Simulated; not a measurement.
Method: PBE, with U_eff = 5.64 eV on Mn d (all-electron-ortho-atomic projectors), collinear spin; PAW, plane waves to 420 eV, 6×6×6 Γ-centred mesh, fermi-dirac occupations (width 0.1 eV), atoms fixed.

Computed maps in the lattice plane spanned by b (left to right, 4.06 Å, 12 points from zero) and c (bottom to top, 4.06 Å, 12 points from zero), 90° apart, at height 0.000 along a. The fields are smooth PAW ones with compensation charges, not the true ones near nuclei.

Valence density. Digits on a logarithmic scale: 0 up to 0.03 e/Å³, each further digit a factor of 1.6, 9 from 1.3 e/Å³ up:
```
999689998699
996568986569
765445554456
986433333468
998532223589
999532123599
998532223589
986433333468
765445554456
996568986569
999689998699
999799999799
```

Q: The cell is LaMnO3. Which atoms lie within 0.2 Å of this plane, and where (fractions of b and c)?

A: Mn at (0.00, 0.00), O at (0.50, 0.00), O at (0.00, 0.50). The whole cell:
```
Mn O La
1.0
     4.05886    0.00000    0.00000
     0.00000    4.05886    0.00000
     0.00000    0.00000    4.05886
Mn O La
1 3 1
Direct
  0.00000 0.00000 0.00000
  0.50000 0.00000 0.00000
  0.00000 0.50000 0.00000
  0.00000 0.00000 0.50000
  0.50000 0.50000 0.50000
```

Magnetic state (reached from a saved solution, and it need not be the lowest): Mn1 up.

Origin: a known structure type with other elements, at an estimated volume, so it need not be a known compound.

The run behind this (5 atoms in its input) took 45 s of wall time on one thread (processor not recorded). The command was `dft run input.yaml --threads 1 --pin off --max-ram 2560MiB --backend cpu --events-out ev --progress --plain --runs-dir out`. The program was a development build.
